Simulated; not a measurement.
An input:

```yaml
crystal:
  lattice:
    - [0.0, 3.5817354259, 3.5817354259]
    - [3.5817354259, 0.0, 3.5817354259]
    - [3.5817354259, 3.5817354259, 0.0]
  atoms:
    - { symbol: Lu, position: [0.125, 0.125, 0.125] }
    - { symbol: Lu, position: [0.875, 0.875, 0.875] }
hamiltonian:
  xc: r2scan
  pseudopotentials:
    kind: paw
    paw:
      Lu: "pseudopotentials/Lu.paw"
basis:
  ecutwfc: 500
  fft_grid_basis: typed
kpoints:
  mp_grid: { grid: [8, 8, 8], shift: [0, 0, 0] }
magnetization:
  spin_polarized: false
scf:
  occupations: { method: fermi_dirac, width: 0.1 }
  lower_state_search: "off"
output:
  stress: true
```

and its output:

```
band count auto-derived: 31, from the close of a first SCF at 30 (N_el = 50.0; filled up to band 25; 30 by the electrons, moments and atoms)
Engine: dft, x86_64-unknown-linux-gnu
Pseudopotentials: kind: paw
Pseudopotential: Lu, paw, valence charge 25, recommended cutoff 500 eV (meta_gga) 
Functional definition: r2SCAN
  parameter k0 = 0.174
  parameter k1 = 0.065
  parameter a1 = 4.9479
  exchange = r2scan_x(k0 = k0, k1 = k1, a1 = a1)
  correlation = r2scan_c
Crystal: 2 atoms, lattice volume = 91.899 Å³
Basis set: ecut = 500 eV, 2277 PW (Γ), exchange–correlation on 160×160×160 points (64 copies of the dense FFT grid, shifted against one another)
Bands: 30, of which v1, the nominal top of the filled ones, is band 25 counted from 1 (24 counted from 0)
Symmetry: 48 space group operations
Space group: Fd-3m (ITA 227), of the structure as read, at distance tolerance 4.5e-5 Å
k-points: 29 of 512
Non-local potential: Lu, projectors of the file, l = 0: 3, l = 1: 2, l = 2: 2, l = 3: 3
PAW form: soft (Blöchl's): semilocal exchange-correlation on the pseudo side does not see the compensation charge
PAW frozen core: Lu, regenerated for the run's functional (the file was generated under x = pbe(κ = 0.804, μ = 0.2195149727645171), c = pbe(β = 0.06672455060314922))
PAW one-centre angular grid: Lu, 974 points (default); XC on 160 Gauss nodes
Initial density: superposition of atomic densities (neutral atoms: chi_scale 0, normalization atom), corrected by the library's trained network
Initial wavefunctions: pseudopotential atomic-orbital guess
Functional: x = r2scan, c = r2scan; τ floored in thin density (d = 2e-4 eV/Å³)
SCF iter   1: F=-29482.844929 eV  HF=-29483.017159 eV  |F-HF|=1.72e-1  |Δ(HF+E_count)|=         —  Δρ=8.33e-3  dr2=4.90e-2  dr2_τ=1.07e-2  ethr=1.77e-3  ⟨swp⟩=5.7  Hψ=3554  notcnv=0
SCF iter   2: F=-29482.215693 eV  HF=-29483.275114 eV  |F-HF|=1.06e0  |Δ(HF+E_count)|=   2.58e-1  Δρ=1.88e-2  dr2=2.31e-1  dr2_τ=2.70e-2  ethr=9.81e-5  ⟨swp⟩=4.9  Hψ=3417  notcnv=0
SCF iter   3: F=-29482.979454 eV  HF=-29482.981781 eV  |F-HF|=2.33e-3  |Δ(HF+E_count)|=   2.93e-1  Δρ=8.18e-4  dr2=1.55e-3  dr2_τ=1.37e-5  ethr=9.81e-5  ⟨swp⟩=5.9  Hψ=3132  notcnv=0
SCF iter   4: F=-29482.981594 eV  HF=-29482.981460 eV  |F-HF|=1.34e-4  |Δ(HF+E_count)|=   3.21e-4  Δρ=3.28e-4  dr2=2.13e-4  dr2_τ=2.91e-5  ethr=3.09e-6  ⟨swp⟩=2.0  Hψ=1955  notcnv=0
SCF iter   5: F=-29482.981647 eV  HF=-29482.981704 eV  |F-HF|=5.75e-5  |Δ(HF+E_count)|=   2.44e-4  Δρ=1.97e-4  dr2=6.14e-5  dr2_τ=7.37e-7  ethr=4.27e-7  ⟨swp⟩=2.0  Hψ=1155  notcnv=0
SCF iter   6: F=-29482.981725 eV  HF=-29482.981726 eV  |F-HF|=5.52e-7  |Δ(HF+E_count)|=   2.17e-5  Δρ=3.85e-5  dr2=1.04e-6  dr2_τ=2.99e-8  ethr=1.23e-7  ⟨swp⟩=2.0  Hψ=1615  notcnv=0
...
  k-point 1: bands = ["-51.2759", "-51.1965", "-21.4595", "-21.4595", "-21.4520", "-21.0910", "-21.0821", "-21.0821", "1.5370", "1.5873", "1.5873", "1.5884", "1.6072", "1.6117", "1.6117", "1.6486", "1.6486", "1.6512", "1.6714", "1.6714", "1.6723", "1.6769", "2.8457", "7.7609", "7.7609", "7.9983", "8.3114", "8.3114", "9.2148", "9.6307"]
  k-point 2: bands = ["-51.2695", "-51.2030", "-21.4734", "-21.4734", "-21.4485", "-21.0975", "-21.0679", "-21.0679", "1.5490", "1.5878", "1.5878", "1.5890", "1.6049", "1.6169", "1.6169", "1.6424", "1.6424", "1.6488", "1.6679", "1.6679", "1.6718", "1.6736", "3.3479", "7.6867", "7.6867", "7.7406", "8.3769", "8.5041", "8.5041", "9.7498"]
  k-point 28: bands = ["-51.2363", "-51.2363", "-21.5308", "-21.5308", "-21.2751", "-21.2751", "-21.0112", "-21.0112", "1.5789", "1.5789", "1.5989", "1.5989", "1.6083", "1.6083", "1.6283", "1.6283", "1.6389", "1.6389", "1.6541", "1.6541", "1.6682", "1.6682", "6.1735", "6.1735", "6.8085", "6.8085", "8.7259", "8.7259", "8.9405", "8.9405"]
Bands: 31, of which v1, the nominal top of the filled ones, is band 25 counted from 1 (24 counted from 0)
Initial density: handed on by an earlier stage of this run
iter 1 solved again at ethr=2.24e-8 eV; its pass at ethr=3.10e-3 eV (dr2=1.12e-5 eV) is discarded
SCF iter   1: F=-29482.981728 eV  HF=-29482.981728 eV  |F-HF|=5.57e-9  |Δ(HF+E_count)|=         —  Δρ=3.41e-6  dr2=1.16e-8  dr2_τ=2.69e-10  ethr=2.24e-8  ⟨swp⟩=4.1  Hψ=7038  notcnv=0
SCF iter   2: F=-29482.981728 eV  HF=-29482.981728 eV  |F-HF|=4.32e-8  |Δ(HF+E_count)|=   3.52e-7  Δρ=3.93e-6  dr2=9.36e-9  dr2_τ=1.40e-9  ethr=2.32e-11  ⟨swp⟩=7.5  Hψ=4721  notcnv=0
SCF 2 converged in 2 iterations: F = -29482.981728 eV  dr2 = 9.36e-9
SCF converged after 10 iterations (8 of them on 30 bands)
Free energy (F): -29482.981728 eV
Harris-Foulkes:  -29482.981728 eV  (|F-HF|=4.32e-8)
Internal energy: -29482.844871 eV  (E = F + TS)
E sigma→0 (E₀):  -29482.913300 eV
Entropy (-TS):   -0.136857 eV (-68.428 meV/atom)
Fermi energy:    7.539141 eV
--- Per-component energies (eV) ---
  E_band       = -377.487879
  E_kinetic    = 829.863556
  E_local      = -16470.232522  (includes V_loc(G=0)·N_el)
  E_nonlocal   = 1146.060079
  E_hartree    = 6969.690526
  E_xc         = -422.238665
  E_vxc        = -575.946901  (∫ρ·V_xc dr)
  E_paw        = -14769.675426  (= ΣΔE_a)
  E_vpaw       = 721.068660  (= ΣTr[D̂ρ^β])
  E_aug_tail   = 0.000027  (compensation charges beyond the density's cutoff)
  E_vtau       = 32.305882  (kinetic-family band-sum trace: ∫τ·v_τ [+ j·A + Jᵃ·Aᵃ] dr)
  E_ewald      = -6767.667492
  E_core_change = 1.355046  (= ΣΔE_core)
  E_smearing   = -0.136857  (= −TS)
  E_closure    = 0.000000  (closes the sum)
  Σ components = -29482.981728   (vs F -29482.981728, Δ=0.00e0)
--- Stress (GPa, compression-positive) ---
        0.902219      -0.000000       0.000000
       -0.000000       0.902219      -0.000000
        0.000000       0.000000       0.902219
  P = ⅓ Tr σ = 0.9022 GPa (9.022 kbar)
--- Band table (eV; the first three rows and the last of 29) ---
  k-point 0: bands = ["-51.2781", "-51.1939", "-21.4533", "-21.4533", "-21.4533", "-21.0881", "-21.0881", "-21.0881", "1.5318", "1.5886", "1.5886", "1.5886", "1.6085", "1.6085", "1.6085", "1.6524", "1.6524", "1.6524", "1.6729", "1.6729", "1.6729", "1.6788", "2.6707", "7.9141", "7.9141", "8.0743", "8.0743", "8.0743", "9.6371", "9.6371", "9.6371"]
  k-point 1: bands = ["-51.2757", "-51.1963", "-21.4594", "-21.4594", "-21.4518", "-21.0908", "-21.0819", "-21.0819", "1.5375", "1.5878", "1.5878", "1.5889", "1.6077", "1.6121", "1.6121", "1.6491", "1.6491", "1.6517", "1.6718", "1.6718", "1.6727", "1.6774", "2.8457", "7.7610", "7.7610", "7.9983", "8.3115", "8.3115", "9.2148", "9.6308", "9.6308"]
  k-point 2: bands = ["-51.2693", "-51.2027", "-21.4732", "-21.4732", "-21.4483", "-21.0973", "-21.0677", "-21.0677", "1.5494", "1.5883", "1.5883", "1.5895", "1.6053", "1.6173", "1.6173", "1.6429", "1.6429", "1.6493", "1.6684", "1.6684", "1.6722", "1.6741", "3.3479", "7.6868", "7.6868", "7.7406", "8.3770", "8.5041", "8.5041", "9.7499", "9.7499"]
  k-point 28: bands = ["-51.2361", "-51.2361", "-21.5307", "-21.5307", "-21.2749", "-21.2749", "-21.0111", "-21.0111", "1.5793", "1.5793", "1.5993", "1.5993", "1.6088", "1.6088", "1.6288", "1.6288", "1.6393", "1.6393", "1.6545", "1.6545", "1.6687", "1.6687", "6.1735", "6.1735", "6.8086", "6.8086", "8.7260", "8.7260", "8.9405", "8.9405", "11.3016"]
```

Command:

```sh
dft run input.yaml --threads 1 --pin off --max-ram 3584MiB --backend cpu --events-out ev --progress --plain --runs-dir out
```

On 1 thread of Intel(R) Xeon(R) Platinum 8259CL CPU @ 2.50GHz (Skylake/Cascade Lake) (shared host) this took about 25 s of wall time and 25 s of CPU time.
